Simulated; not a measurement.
## Si started midway between two neighbours in cubic perovskite SrTiO3, 41 atoms, charge 0

These are results of DFT, PBEsol, PAW, plane waves, not measurements.

Command:

```sh
dft run in.yaml --threads 7 --pin off --max-ram 13300MiB --runs-dir r --events-out ev --progress --plain
```

The input less its lattice and atoms (starting moments on atoms near the defect: 2 μB in all):

```yaml
crystal:
  symmetry: { detect: false }
kpoints:
  mp_grid: { grid: [1, 1, 1], shift: [0.25, 0.25, 0.25] }
hamiltonian:
  xc: pbesol
magnetization:
  spin_polarized: true
scf:
  occupations: { method: fermi_dirac, width: 0.01 }
relax:
  f_tol: 0.03
  max_steps: 80
  escape_saddle: false
  adjacent_minimum: "off"
output:
  forces: true
  eigenvalues: true
  populations: true
```

Start:

```
Sr Ti O Si
1.0
     7.78282    0.00000    0.00000
     0.00000    7.78282    0.00000
     0.00000    0.00000    7.78282
Sr Ti O Si
8 8 24 1
Direct
  0.99698 0.99627 0.99721
  0.99906 0.00269 0.49581
  0.99492 0.49984 0.00428
  0.99607 0.49742 0.49721
  0.49775 0.99879 0.00553
  0.49686 0.00254 0.50200
  0.50278 0.49804 0.99427
  0.57632 0.57745 0.49591
  0.24648 0.25112 0.25163
  0.24746 0.25027 0.75137
  0.25122 0.74735 0.24898
  0.25337 0.74650 0.74534
  0.75048 0.25361 0.25269
  0.74707 0.25124 0.75141
  0.75114 0.75544 0.25243
  0.74791 0.75132 0.74382
  0.24828 0.25245 0.99905
  0.17279 0.17222 0.49700
  0.24780 0.75189 0.99787
  0.25188 0.74959 0.50210
  0.75167 0.24735 0.00261
  0.74864 0.25012 0.49769
  0.75078 0.75115 0.99794
  0.75445 0.74681 0.50146
  0.00071 0.24972 0.24783
  0.99918 0.24926 0.75294
  0.99700 0.74615 0.24694
  0.00324 0.74971 0.75016
  0.50353 0.25260 0.25024
  0.49991 0.24938 0.75247
  0.49885 0.75107 0.25408
  0.50103 0.74807 0.74743
  0.24558 0.00267 0.25368
  0.24616 0.00148 0.74796
  0.24869 0.49821 0.25224
  0.25364 0.50412 0.74240
  0.75573 0.00127 0.24445
  0.75148 0.99957 0.74606
  0.74726 0.49616 0.24800
  0.74463 0.49964 0.75172
  0.37383 0.37336 0.50016
```

Steps:

| step | energy less the first (eV) | largest force component (eV/Å) |
| --- | --- | --- |
| start | 0.000 | 8.482 |
| 1 | -5.122 | 4.185 |
| 2 | -5.950 | 6.536 |
| 3 | -6.540 | 0.979 |
| 4 | -6.909 | 0.700 |
| 5 | -7.287 | 1.101 |
| 6 | -7.607 | 0.904 |
| 7 | -7.830 | 0.354 |
| 8 | -8.056 | 0.878 |
| 9 | -8.187 | 0.479 |
| 10 | -8.368 | 0.893 |
| 11 | -8.453 | 0.679 |
| 12 | -8.525 | 0.414 |
| 13 | -8.551 | 0.095 |
| 14 | -8.553 | 0.029 |

A structure on the way, about -5.95 eV from the start:

```
Sr Ti O Si
1.0
     7.78282    0.00000    0.00000
     0.00000    7.78282    0.00000
     0.00000    0.00000    7.78282
Sr Ti O Si
8 8 24 1
Direct
  0.00137 0.00196 0.00180
  0.99179 0.99264 0.49817
  0.99704 0.49983 0.00209
  0.98490 0.51204 0.49648
  0.49898 0.99786 0.00162
  0.51268 0.98749 0.49837
  0.49838 0.49875 0.99870
  0.56830 0.57153 0.49532
  0.23066 0.23635 0.23128
  0.23452 0.23217 0.76734
  0.25737 0.74276 0.24686
  0.25540 0.73931 0.74717
  0.74079 0.25948 0.25135
  0.74152 0.25604 0.75181
  0.76497 0.76756 0.24004
  0.76097 0.76380 0.75615
  0.25248 0.25587 0.99896
  0.20462 0.20806 0.49826
  0.26064 0.73237 0.99934
  0.26149 0.74703 0.49929
  0.73437 0.25736 0.99970
  0.74492 0.26191 0.50009
  0.75775 0.75844 0.99848
  0.77512 0.77143 0.50004
  0.98813 0.25410 0.23547
  0.98985 0.25423 0.76447
  0.00572 0.75013 0.24888
  0.00583 0.74869 0.75099
  0.49044 0.23936 0.25455
  0.49431 0.23473 0.75327
  0.50926 0.75528 0.24886
  0.50949 0.75428 0.74798
  0.24861 0.99029 0.23387
  0.25215 0.98926 0.76399
  0.24065 0.49274 0.25534
  0.24088 0.49199 0.74244
  0.75336 0.00590 0.24979
  0.75315 0.00547 0.74822
  0.74991 0.50901 0.24598
  0.75034 0.50836 0.75004
  0.33953 0.33809 0.50154
```

End:

```xyz
41
Lattice="7.7828 0.0000 0.0000 0.0000 7.7828 0.0000 0.0000 0.0000 7.7828" Properties=species:S:1:pos:R:3 pbc="T T T"
Sr    7.6270    0.0379    7.6549
Sr    7.7552    7.7687    3.9764
Sr    7.6991    3.9089    7.7193
Sr    7.7521    3.9311    3.9360
Sr    3.9513    7.7695    7.7821
Sr    4.0376    7.7393    4.0568
Sr    3.9153    3.9327    7.7776
Sr    4.0108    4.7311    4.0369
Ti    1.6393    1.7404    1.6578
Ti    1.9640    2.0164    5.8163
Ti    1.9274    5.8525    1.9509
Ti    1.9355    5.9023    5.9318
Ti    5.7949    2.0145    1.9822
Ti    5.7948    2.0047    5.8152
Ti    5.9073    5.8982    1.9592
Ti    5.9096    5.8896    5.9333
O     1.8860    2.2078    7.7028
O     1.8965    1.5506    3.7520
O     1.9542    5.4832    0.0447
O     1.9345    6.0758    3.9035
O     5.7797    2.0191    0.0311
O     5.9105    1.7988    3.9104
O     5.8918    5.7904    0.0432
O     5.9805    5.9885    3.9273
O     7.6811    2.2017    1.8940
O     0.0092    2.0218    5.8071
O     0.0205    5.4884    1.9747
O     0.0195    5.7888    5.9177
O     3.7323    1.5557    1.9298
O     3.8903    1.7899    5.9296
O     3.8808    6.0728    1.9596
O     3.9033    5.9942    6.0029
O     1.5783    7.6787    1.5923
O     1.8600    0.0023    6.0716
O     2.2746    3.6612    2.3034
O     2.0230    3.8975    5.5641
O     6.0431    0.0019    1.8875
O     5.9000    0.0112    5.9181
O     5.5429    3.8961    2.0472
O     5.7580    3.9322    5.7848
Si    3.2116    2.5203    3.2451
```

The calculation finished and met its thresholds.

Time: 3.4 min of wall time on 7 threads of a Neoverse-V2 processor, on a host shared with other runs; peak host memory 1.8 GiB.

Problem. How much energy did the relaxation gain, and which atom moved most?

Solution. 8.55 eV in 14 steps, from a start with small random displacements (neighbours that lie too close to an added atom are first pushed off) (the gain also holds any tilting of the ideal host); atom 41 (Si) moved 0.81 Å, the median atom 0.17 Å (drift of the whole cell removed).

The moment started at 2 μB and ended at 2.0 μB; no other spin state is shown. The program warned that the state may not be the lowest. The one k point has no symmetry partners, which can distort the end along one axis.
